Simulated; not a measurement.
# CdAg in the L10 ordering: electron–phonon coupling and resistivity, part 2 of 4

How good a conductor is CdAg in the L10 ordering when only phonons scatter, and how much computing does the answer need?

DFT PBE, scalar-relativistic, plane waves, PAW.

So far. Step 2 (Relaxation): The largest force is now zero by symmetry and the largest stress component 0.029 GPa. Step 3 (Tight relaxation): The largest force is now zero by symmetry and the largest stress component 6.9e-4 GPa, small enough for phonons. The relaxed cell has a = 3.162, c = 3.888 Å (conventional setting).

The structure was built from a prototype and need not be the compound's stable phase.

## Step 4: Lattice stability: q 2×2×1, k 6×6×4

Couplings are defined for a stable lattice alone, so phonons come first.

input.yaml

```yaml
crystal:
  lattice:
    - [3.1617800496, 0.0, 0.0]
    - [0.0, 3.1617800496, 0.0]
    - [0.0, 0.0, 3.8875370369]
  atoms:
    - { symbol: Ag, position: [0.0, 0.0, 0.0] }
    - { symbol: Cd, position: [0.5, 0.5, 0.5] }
kpoints:
  mp_grid: { grid: [6, 6, 4] }
hamiltonian:
  xc: pbe
scf:
  occupations: { method: methfessel_paxton, width: 0.2 }
output:
  eigenvalues: true
phonons:
  method: dfpt
  qmesh: [2, 2, 1]
  temperatures: { t_max: 1000, t_step: 50 }
  qpath:
    path:
      - [[0.0, 0.0, 0.0], [0.0, 0.5, 0.0], [0.5, 0.5, 0.0], [0.0, 0.0, 0.0], [0.0, 0.0, 0.5], [0.0, 0.5, 0.5], [0.5, 0.5, 0.5], [0.0, 0.0, 0.5]]
      - [[0.0, 0.5, 0.0], [0.0, 0.5, 0.5]]
      - [[0.5, 0.5, 0.0], [0.5, 0.5, 0.5]]
    npoints: 10
```

Run with:

```bash
$ dft run input.yaml --threads 4 --pin off --max-ram 8192MiB --backend cpu --events-out ev --progress --plain --runs-dir out
```

Numbers of over 12 decimals in the logs are rounded to 6 here.

Log:

```text
[...]
Crystal: 2 atoms, lattice volume = 38.863 Å³
Basis set: ecut = 420 eV, 781 PW (Γ), exchange–correlation on 48×48×54 points (8 copies of the dense FFT grid, shifted against one another)
Bands: 24, of which v1, the nominal top of the filled ones, is band 20 counted from 1 (19 counted from 0)
Symmetry: 16 space group operations
k-points: 30 of 144
[...]
SCF iter   1: F=—  HF=-15845.133938 eV  |F-HF|=—  |Δ(HF+E_count)|=         —  Δρ=1.30e-3  dr2=8.63e-4  ethr=1.77e-3  ⟨swp⟩=4.7  Hψ=2633  notcnv=0
[...]
SCF iter   8: F=-15845.134432 eV  HF=-15845.134432 eV  |F-HF|=1.82e-12  |Δ(HF+E_count)|=  8.19e-11  S|Δr|=    0.00e0  Δρ=1.26e-7  dr2=1.90e-12  ethr=1.00e-12  ⟨swp⟩=4.7  Hψ=3263  notcnv=0
SCF 1 converged in 8 iterations: F = -15845.134432 eV  dr2 = 1.90e-12
[...]
phonons: the bands overlap, so this run is a metal and interpolates without the dipole-dipole term. If the crystal is really an insulator or semiconductor, its LO-TO splitting is missing
NSCF: frozen V_eff on 30 k-points
[...]
DFPT response loops at q = (0, 0, 0) (fractional): preconditioner auto → Kerker (q_TF=auto, 2.730 Å⁻¹) (partly filled bands, converged f_vac=0.000); β = 1.00, the filter's whole step (`scf.mixing.beta` (0.50) is not read by the response loops under this deck's `scf.mixing.preconditioner`; to damp them name `kerker` or `kerker_dos`, under which they read `scf.mixing.beta`, and type it under 1.00, their step now; both keys bind the ground state too); Broyden in place of MSR1
[...]
SCF converged after 8 iterations
Stability not checked: this state was not tested for a lower state beside it, because cold or Methfessel-Paxton smearing, or corrected tetrahedra, fill the levels in a way that the test cannot read (fill_not_monotonic; see scf.lower_state_search)
Free energy (F): -15845.134432 eV
[...]
Internal energy: -15845.135104 eV  (E = F + TS)
E sigma→0 (E₀):  -15845.134600 eV
Entropy (-TS):   0.000673 eV (0.336 meV/atom)
Fermi energy:    15.759762 eV
[...]
--- Band table (eV; the first three rows and the last of 30) ---
  k-point 0: bands = [... 16 lower, 11.5702, 11.5702, 11.7369, 17.5230, 21.7660, 22.6372, 22.6372, 27.8655]
  k-point 1: bands = [... 16 lower, 11.3934, 11.3934, 11.7092, 14.3594, 23.7621, 23.7621, 26.0799, 27.9157]
  k-point 2: bands = [... 16 lower, 11.2251, 11.2251, 11.6814, 11.9157, 26.3120, 26.3120, 27.1127, 27.1127]
  k-point 29: bands = [... 16 lower, 11.6133, 12.1323, 18.2976, 19.3862, 19.3862, 19.7119, 19.7119, 20.3344]
--- Phonons (Γ-DFPT): 4 representative perturbations + reference (Σ response iterations 12) ---
  ASR residual: 1.770e-4 → 0.000e0 eV/Å²; symmetrization residual: 1.708e-5 eV/Å²
  ASR residual per site (eV/Å²): 1.77e-4 1.65e-5
  Γ frequencies (cm⁻¹): 0.00 0.00 0.00 101.81 101.81 136.25
--- Phonons (arbitrary-q DFPT): 3 irreducible q on the 2×2×1 mesh ---
  q = [0.0000, 0.0000, 0.0000] (star 1, of the zone-centre solve; hermiticity 9.09e-6, symmetrization 1.36e-11): -0.00 -0.00 0.00 101.81 101.81 136.25
  q = [0.0000, -0.5000, 0.0000] (star 2, 6 solved perturbations on 48 of 144 k-point pairs; hermiticity 1.56e-13, symmetrization 1.56e-13): 71.18 72.00 87.69 88.53 99.47 122.25
  q = [-0.5000, -0.5000, 0.0000] (star 1, 4 solved perturbations in 156 linear systems a pass and spin channel, the states on 48 of 144 k-point pairs; hermiticity 1.19e-5, symmetrization 9.70e-12): 57.96 57.96 91.50 95.57 137.62 137.62
  sum rule: each row above includes the acoustic sum rule's correction from the zone centre's row sums; it moved no ω² by more than (0.67 cm⁻¹)²
  mesh force constants: q→R imaginary residual 9.84e-47; ASR residual 1.770e-4 → 0.000e0 eV/Å²; symmetrization residual 9.992e-16 eV/Å²
  interpolated dispersion: 93 rows × 6 modes
  density of states and harmonic sums: on the 20×20×16 q-mesh, interpolated from the force constants of a 2×2×1 supercell (no non-analytic term)
  largest difference from the sums on the solved wave vectors: F 1.69e-1 eV, S 2.33e-4 and C_V 6.46e-5 eV/K
  zero-point energy: 0.033124 eV/cell   skipped modes (ω ≤ 0): 3   left out of the sums: 7.81e-5 of the cell's modes: C_V's classical limit lies that fraction below 3 k_B per atom; for a crystal, a wire or a layer, F and S can be off by more, and a phonons.interpolated_qmesh denser along its periods is the remedy for the sampling
```

Elapsed: 14 s, on 4 threads of Arm Neoverse V2, shared host; peak memory 0.51 GiB.

Numbers from this step:

```yaml
zero_point_energy: 0.03312 eV/cell
share_of_imaginary_modes_in_the_plain_interpolation_between_solved_wavevectors: 0
highest_frequency_solved_or_plainly_interpolated: 137.6 cm⁻¹
debye_temperature_second_moment: 171 K
```

Solved on the 2×2×1 mesh alone; all other wavevectors are interpolated, and an axis with one point has no dispersion of its own. The phonon branches at the labelled points (cm⁻¹):

```
    point  branch 1  branch 2  branch 3  branch 4  branch 5  branch 6
        Γ         0         0         0       102       102       136
  halfway        39        44        70        94       112       123
        X        71        72        88        88       100       122
  halfway        63        66        90        92       121       130
        M        58        58        92        96       138       138
  halfway        45        61        83       100       114       122
        Γ         0         0         0       102       102       136
  halfway        39        39        52        94        94       126
        Z        71        71        73        73        95        97
  halfway        71        72        87        92        93       100
        R        71        72        88        88       100       122
  halfway        85        90        92        95        98       118
        A        92        96        97        97       114       114
  halfway        86        86        91        92        97        97
        Z        71        71        73        73        95        97
jump to X        71        72        88        88       100       122
  halfway        71        72        88        88       100       122
        R        71        72        88        88       100       122
jump to M        58        58        92        96       138       138
  halfway        74        74        92        96       130       130
        A        92        96        97        97       114       114
```

The phonon branches as a text plot (rows in cm⁻¹):

```
    135 |**       *****    ****                             **
    129 |  *     ***  ***      *                              *
    123 |     ***      * **     *       ***            *****   *
    118 |   **   *        *            *   **                   *
    112 |  * *          **       *    *      ****
    106 | *     *       *  *                     *
    100 |**   **      ** * ****      *  *****          *****
     95 |  *  *   ****    *    *  ******   ************     *****
     89 |   ** ********         *    ***************   **********
     83 |   *          * **      *  *     **       **          *
     77 |     *         *        * **    **         **
     72 |      **      **         *******             ******  *
     66 |     * ***   *                                      *
     60 |  * *    ****   *      **                          *
     54 |   **        **
     49 |               * *     *
     43 |   *            * *   *
     37 |  *              *
     32 | **                   *
     26 |                  *
     20 | *                ** *
     14 |**                 * *
      9 |*                  *
      3 |                    *
         Γ     X     M       Γ    Z     R     A       Z|X  R|M  A
```

Lowest modes at the softest wavevector of the mesh. Modes at q = (0.500, 0.500, 0.000), with each element's share of the kinetic energy:

```
mode  frequency (cm⁻¹)  Ag %  Cd %
   1              58.0    61    39
   2              58.0    61    39
   3              91.5     0   100
   4              95.6   100     0
   5             137.6    39    61
   6             137.6    39    61
```

Displacements in mode 1 (58.0 cm⁻¹), the largest set to 1, in the home cell:
```
Ag1 0.75 1.00 0.00
Cd2 0.78 0.58 0.00
```

Displacements in mode 6 (137.6 cm⁻¹), the largest set to 1, in the home cell:
```
Ag1 -0.02  0.81  0.00
Cd2 -1.00  0.03  0.00
```

Among the solved wavevectors the lowest mode, translations apart, is 58 cm⁻¹, so these are real on this k mesh.

## Step 5: Resistivity: q 2×2×1, k 6×6×4, scattering 8×8×8

A first run on coarse meshes.

Changes to input.yaml since step 4:

```diff
@@ -26 +26,5 @@
     npoints: 10
+  electrical_resistivity:
+    mesh: [8, 8, 8]
+    temperatures: [20.0, 50.0, 77.0, 100.0, 150.0, 200.0, 300.0, 400.0, 600.0, 800.0]
+  electron_occupations: "off"
```

Log:

```text
[...]
Crystal: 2 atoms, lattice volume = 38.863 Å³
Basis set: ecut = 420 eV, 781 PW (Γ), exchange–correlation on 48×48×54 points (8 copies of the dense FFT grid, shifted against one another)
Bands: 24, of which v1, the nominal top of the filled ones, is band 20 counted from 1 (19 counted from 0)
Symmetry: 16 space group operations
k-points: 30 of 144
[...]
SCF iter   1: F=—  HF=-15845.133938 eV  |F-HF|=—  |Δ(HF+E_count)|=         —  Δρ=1.30e-3  dr2=8.63e-4  ethr=1.77e-3  ⟨swp⟩=4.7  Hψ=2633  notcnv=0
[...]
SCF iter   8: F=-15845.134432 eV  HF=-15845.134432 eV  |F-HF|=1.82e-12  |Δ(HF+E_count)|=  8.19e-11  S|Δr|=    0.00e0  Δρ=1.26e-7  dr2=1.90e-12  ethr=1.00e-12  ⟨swp⟩=4.7  Hψ=3263  notcnv=0
SCF 1 converged in 8 iterations: F = -15845.134432 eV  dr2 = 1.90e-12
[...]
SCF iter   1: F=—  HF=-15845.133938 eV  |F-HF|=—  |Δ(HF+E_count)|=         —  Δρ=1.30e-3  dr2=8.63e-4  ethr=1.77e-3  ⟨swp⟩=4.7  Hψ=2633  notcnv=0
[...]
SCF iter   8: F=-15845.134432 eV  HF=-15845.134432 eV  |F-HF|=0.00e0  |Δ(HF+E_count)|=  8.19e-11  S|Δr|=    0.00e0  Δρ=1.26e-7  dr2=1.90e-12  ethr=1.00e-12  ⟨swp⟩=1.8  Hψ=1905  notcnv=0
SCF 2 converged in 8 iterations: F = -15845.134432 eV  dr2 = 1.90e-12
[...]
SCF converged after 8 iterations
[...]
Free energy (F): -15845.134432 eV
[...]
Internal energy: -15845.135104 eV  (E = F + TS)
E sigma→0 (E₀):  -15845.134600 eV
Entropy (-TS):   0.000673 eV (0.336 meV/atom)
Fermi energy:    15.759762 eV
[...]
--- Band table (eV; the first three rows and the last of 30) ---
  k-point 0: bands = [... 16 lower, 11.5702, 11.5702, 11.7369, 17.5230, 21.7660, 22.6372, 22.6372, 27.8655]
  k-point 1: bands = [... 16 lower, 11.3934, 11.3934, 11.7092, 14.3594, 23.7621, 23.7621, 26.0799, 27.9157]
  k-point 2: bands = [... 16 lower, 11.2251, 11.2251, 11.6814, 11.9157, 26.3120, 26.3120, 27.1127, 27.1127]
  k-point 29: bands = [... 16 lower, 11.6133, 12.1323, 18.2976, 19.3862, 19.3862, 19.7119, 19.7119, 20.3344]
[...]
ASR residual: 3.609e-5 → 0.000e0 eV/Å²; symmetrization residual: 3.478e-7 eV/Å²
  ASR residual per site (eV/Å²): 2.07e-5 3.61e-5
  Γ frequencies (cm⁻¹): 0.00 0.00 0.00 101.81 101.81 136.25
--- Phonons (arbitrary-q DFPT): 3 irreducible q on the 2×2×1 mesh ---
[...]
interpolated dispersion: 93 rows × 6 modes
[...]
--- Electrical resistivity: potentials and phonons of a 2×2×1 supercell ---
  scattering by harmonic phonons alone, with no dipole-dipole term; scattering by other electrons, impurities, surfaces and spin disorder is left out, and so is spin–orbit coupling
  the resistivity is that of a variational response, whose dependence on the energy is improved iteratively
  at the Fermi level of each mesh (of a tensor a third of its trace):
           mesh   spin    states/(eV spin)  plasma energy (eV)         λ      λ_tr    ħω_log (meV)
          8×8×8                     0.2739              8.3967    0.2441    0.2342          10.230
          4×4×4                     0.2589              7.2069    0.2177    0.2215          10.779
  resistivity on the deck's mesh, µΩ·cm:
     T (K)       trace/3  mesh converged            xx            yy            zz    lowest order   relaxation time
     20.00     2.0097e-2              no     2.1325e-2     2.1325e-2     1.7640e-2       3.3521e-2         2.1767e-2
     50.00     3.8060e-1              no     4.0584e-1     4.0584e-1     3.3012e-1       4.2034e-1         3.8707e-1
     77.00     8.1457e-1              no     8.7294e-1     8.7294e-1     6.9783e-1       8.4129e-1         8.3830e-1
    100.00      1.1688e0              no      1.2547e0      1.2547e0     9.9690e-1        1.1885e0          1.2083e0
    150.00      1.8979e0              no      2.0401e0      2.0401e0      1.6134e0        1.9133e0          1.9689e0
    200.00      2.6004e0              no      2.7963e0      2.7963e0      2.2085e0        2.6169e0          2.7008e0
    300.00      3.9775e0              no      4.2776e0      4.2776e0      3.3772e0        3.9997e0          4.1341e0
    400.00      5.3420e0              no      5.7444e0      5.7444e0      4.5371e0        5.3712e0          5.5535e0
    600.00      8.0638e0              no      8.6684e0      8.6684e0      6.8546e0        8.1082e0          8.3830e0
    800.00      1.0789e1              no      1.1594e1      1.1594e1      9.1793e0        1.0850e1          1.1214e1
  mean free path at 20 K (of a tensor a third of its trace): 6092 nm by what each carries, 4969 by the Fermi surface alone
[...]
the resistivity times a path that all electrons share, by the Fermi surface of the deck's mesh alone (a third of the trace): 9.989e-16 Ω·m²
  not converged in the mesh (λ; λ_tr; the resistivity at 20 K by 49.73 %; the resistivity at 50 K by 76.20 %; the resistivity at 77 K by 83.63 %; the resistivity at 100 K by 85.91 %; the resistivity at 150 K by 87.58 %; the resistivity at 200 K by 88.08 %; the resistivity at 300 K by 88.28 %; the resistivity at 400 K by 88.10 %; the resistivity at 600 K by 87.40 %; the resistivity at 800 K by 86.76 %): between neighb [...]
  vibrations of 4 cells: unjudged by the run; compare a larger repeat
  the changes of the potential over all sites missed a rigid shift's by 0.00 % (the site terms' by 0.03 %)
  between the force constants' wavevectors the phonons are obtained by Fourier interpolation alone: phonons.electron_occupations is off
```

Elapsed: 30 s, on 4 threads; peak memory 0.61 GiB.

Numbers from this step:

```
resistivity at 300 K                 : 3.977 μΩ cm, mean of the axes
coupling constant λ                  : 0.2441
density of states at the Fermi level : 0.2739 states/eV a spin and cell
log mean phonon energy ħω_log        : 10.23 meV
transport coupling constant λ_tr     : 0.2368, 0.2368, 0.2289 (xx, yy, zz)
Drude plasma energy                  : 8.092, 8.092, 8.976 eV (xx, yy, zz)
resistivity times mean free path     : 10.63, 10.63, 8.714 × 10⁻¹⁶ Ω m² (xx, yy, zz)
second-moment phonon energy ħω₂      : 11.03 meV, from the broadened α²F curve
coupling λ by branch                 : 0.0485, 0.0467, 0.0442, 0.0343, 0.0348, 0.0357 (branches by rank of frequency)
```

Phonon-limited, linearised Boltzmann equation on a 8x8x8 mesh. Resistivity against temperature; values in μΩ cm:

```
temperature (K)  along x  along z
             20   0.0213   0.0176
             50    0.406    0.330
             77    0.873    0.698
            100     1.25    0.997
            150     2.04     1.61
            200     2.80     2.21
            300     4.28     3.38
            400     5.74     4.54
            600     8.67     6.86
            800     11.6     9.18
```

By its own test the run is not converged in the mesh. λ = 0.244 and 3.98 μΩ cm at 300 K. The run's own test puts 88 % between its two finest meshes on the component of the resistivity at 300 K that moves most, so it is not converged. By the run's own test λ moves by 11 % between its two finest scattering meshes.

## Step 6: Electron–phonon run: q 2×2×2, k 8×8×6, scattering 12×12×8

The next rung changes the q mesh, which sets the reach of the force constants and couplings; the k mesh of the density and its response; the scattering mesh, which samples the Fermi surface.

input.yaml, the sections that differ from step 5:

```yaml
kpoints:
  mp_grid: { grid: [8, 8, 6] }
phonons:
  method: dfpt
  qmesh: [2, 2, 2]
  temperatures: { t_max: 1000, t_step: 50 }
  qpath:
    path:
      - [[0.0, 0.0, 0.0], [0.0, 0.5, 0.0], [0.5, 0.5, 0.0], [0.0, 0.0, 0.0], [0.0, 0.0, 0.5], [0.0, 0.5, 0.5], [0.5, 0.5, 0.5], [0.0, 0.0, 0.5]]
      - [[0.0, 0.5, 0.0], [0.0, 0.5, 0.5]]
      - [[0.5, 0.5, 0.0], [0.5, 0.5, 0.5]]
    npoints: 10
  electrical_resistivity:
    mesh: [12, 12, 8]
    temperatures: [20.0, 50.0, 77.0, 100.0, 150.0, 200.0, 300.0, 400.0, 600.0, 800.0]
# crystal, hamiltonian, scf, output: as in step 5
```

Log:

```text
[...]
Crystal: 2 atoms, lattice volume = 38.863 Å³
Basis set: ecut = 420 eV, 781 PW (Γ), exchange–correlation on 48×48×54 points (8 copies of the dense FFT grid, shifted against one another)
Bands: 24, of which v1, the nominal top of the filled ones, is band 20 counted from 1 (19 counted from 0)
Symmetry: 16 space group operations
k-points: 60 of 384
[...]
800.00      1.4955e1              no      1.4569e1      1.4569e1      1.5729e1        1.5479e1          1.4558e1
[...]
Hall coefficient in a weak field at 20 K (a third of the trace): -1.673e-11 m³/C (how far it moves between the two finest meshes is not known); by each state's relaxation time: -2.895e-11 m³/C; by a constant relaxation time: -2.230e-11 m³/C
[...]
vibrations of 8 cells: unjudged by the run; compare a larger repeat
[...]
[key lines of the parts left out:]
SCF converged after 8 iterations
Free energy (F): -15845.123860 eV
Fermi energy:    15.788831 eV
```

Wall time 85 s (4 threads); peak memory 0.63 GiB; 5.3 min of CPU time.

Numbers from this step:

| Property | Result |
| --- | --- |
| zero point energy | 0.03188 eV/cell |
| highest frequency, solved or plainly interpolated | 148.8 cm⁻¹ |
| Debye temperature (second moment) | 170 K |
| resistivity at 300 K | 5.571 μΩ cm, mean of the axes |
| coupling constant λ | 0.3195 |
| density of states at the Fermi level | 0.2673 states/eV a spin and cell |
| log mean phonon energy ħω_log | 7.195 meV |
| transport coupling constant λ_tr | 0.3094, 0.3094, 0.3563 (xx, yy, zz) |
| Drude plasma energy | 8.161, 8.161, 8.288 eV (xx, yy, zz) |
| resistivity times mean free path | 10.32, 10.32, 10.19 × 10⁻¹⁶ Ω m² (xx, yy, zz) |
| second-moment phonon energy ħω₂ | 9.663 meV, from the broadened α²F curve |
| coupling λ by branch | 0.103, 0.0582, 0.0533, 0.041, 0.0335, 0.0303 (branches by rank of frequency) |

By its own test the run is not converged in the mesh. λ = 0.320 and 5.57 μΩ cm at 300 K, against 0.244 and 3.98 in the run with q 2×2×1, k 6×6×4, scattering 8×8×8 (+30.9 % and +40.1 %). N(E_F) moves by -2.4 % and the coupling-weighted phonon energy by -12.4 %; λ goes as N/ω², which would give +27.2 % if the matrix elements stayed. The run's own test puts 53 % between its two finest meshes on the component of the resistivity at 300 K that moves most, more than that change.

[end of part 2 of 4]

[Logs are printed without paths, hosts, clocks, repeated set-up lines and the standing remarks that a program may print on its own settings, such as how far it seeks lower states.]

[Hosts, paths, dates, database ids (printed as entryN), source tags and the programs' standing remarks are cut or masked in the printed files.]
